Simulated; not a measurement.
CuF2:

```xyz
3
Lattice="2.9367 0.0000 0.0000 -1.4683 2.5432 0.0000 0.0000 0.0000 4.7375" Properties=species:S:1:pos:R:3 pbc="T T T"
Cu    0.0000    0.0000    0.0000
F     0.0000    1.6955    1.1938
F     1.4683    0.8477    3.5436
```

The cell comes from a database or a generator and needn't be the stable form of this composition.

Base run:

| Quantity | Value |
| --- | --- |
| Program | unnamed code |
| Functional | r2SCAN |
| Potentials or basis | built-in PAW |
| Cutoff | 500 eV |
| Density cutoff | 2000 eV |
| k mesh | 7 × 7 × 4 |
| Occupations | gaussian, width 0.05 eV |
| Spin | collinear spin, random start |
| Starting moments | [-0.12, 0.0, 0.0] μB |
| Hubbard terms | Cu d U = 3 eV |

Its results: band gap on the k mesh 1.85 eV, indirect (least direct gap 1.97 eV); pressure -4.8 GPa; largest force 1.688 eV/Å.

The run is repeated on the same cell with these changes: spin from collinear spin, random start to no spin polarisation; hubbard terms from Cu d U = 3 eV to Cu d U = 6 eV. What comes out?

Band gap on the k mesh none (metal or under the smearing width); pressure -3.2 GPa; largest force 0.983 eV/Å.

Several settings changed at once, so the effect can't be laid on one alone.

Caveats: the PAW data sets come from PBE, with cores solved anew for the run's functional, which leaves a small shift of forces and pressure; the magnetic or orbital state may not be the lowest (some runs); odd divisions of the mesh miss points on the zone boundary, where band edges often lie, so the gap on the mesh can be too wide (some runs); a cell with one magnetic atom can't hold antiferromagnetic order, which such compounds often take (some runs); forces of over 1 eV/Å show positions far from the minimum, so gaps and moduli don't describe the material at rest (some runs); an odd number of electrons without spin polarisation forces a metal (some runs); a magnetic or distorted state may lie lower (some runs).

A k mesh can miss the band edges.

Not every run made on this cell is shown here.

Run times: of two timed runs behind this (r2SCAN+U single point; inputs of 3 atoms), the shorter needed 8.4 s of wall time and the longer 76 s, on 2 threads of Arm Neoverse V1. Launch command: `dft run input.yaml --threads 2 --pin off --max-ram 5632MiB --backend cpu --events-out ev --progress --plain --runs-dir out`. The hosts were shared, and the program was a development build.
